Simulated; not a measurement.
Relaxed sheet of YbSi2:

```
Yb Si
1.0
     3.78078    0.00000    0.00000
    -1.89039    3.27425    0.00000
     0.00000    0.00000   30.00000
Yb Si
1 2
Direct
  0.00000 0.00000 0.57535
  0.33333 0.66667 0.50902
  0.66667 0.33333 0.48229
```

These are results of an electronic-structure code, DFT PBE+D3(BJ), scalar-relativistic, plane waves, PAW, not measurements. Cutoff 420 eV; k points 12×12×1 on the computed 3-atom cell (Γ-centred); Gaussian smearing, width 0.02 eV; no spin polarisation. The sheet is isolated along c (Coulomb cut-off).

Atoms relax at each strain; gaps are the least on the k mesh and, where one was run, the band path; stress is positive in compression. Unstrained, the thickness is 2.792 Å; its gap was read on the k mesh alone and doesn't compare with the rows, so it is left out.

Under biaxial strain:

| strain (%) | ΔE (meV/cell) | σxx (N/m) | σyy (N/m) | gap | thickness (Å) |
| --- | --- | --- | --- | --- | --- |
| -4 | 126.0 | 4.37 | 4.37 | 0.25 eV | 2.891 |
| -2 | ? | ? | ? | ? | ? |
| +2 | 28.2 | -1.75 | -1.75 | 0.27 eV | 2.746 |
| +4 | 107.7 | -3.18 | -3.18 | 0.27 eV | 2.705 |
| +7 | 302.8 | -4.65 | -4.65 | 0.27 eV | 2.653 |

Q: Fill in the missing row.

A: ΔE (meV/cell): 30.6, σxx (N/m): 2.05, σyy (N/m): 2.05, gap: 0.29 eV, thickness (Å): 2.840.

Spin-orbit coupling is left out, which matters for the bands of heavy elements. Without a Hubbard U the f levels lie too near the Fermi level, so gaps, band edges and the localisation of f electrons are unreliable. The sheet is a generated trial structure of the MX2ene type, which may not exist. Gaps are read on the k points sampled, so a band crossing between them can be missed.

The stresses at ±2 % give slopes of 95 (xx) and 95 N/m (yy), which are C11 + C12 and C22 + C12 of the sheet. The energy agrees: (ΔE₊ + ΔE₋)/(ε²·A) with A = 12.38 Å² is 190 N/m, against their sum of 190 N/m.

Wall-clock times with 3 atoms in the input, where recorded: PBE+D3(BJ) relaxation (5 runs), 43 s to 1.7 min each; PBE+D3(BJ) cell relaxation, 50 s. They ran on 2 threads of Arm Neoverse V1. Launch command: `dft run input.yaml --threads 2 --pin off --max-ram 5632MiB --backend cpu --events-out ev --progress --plain --runs-dir out`. This isn't a like-for-like benchmark. The hosts were shared, and the program was a development build.
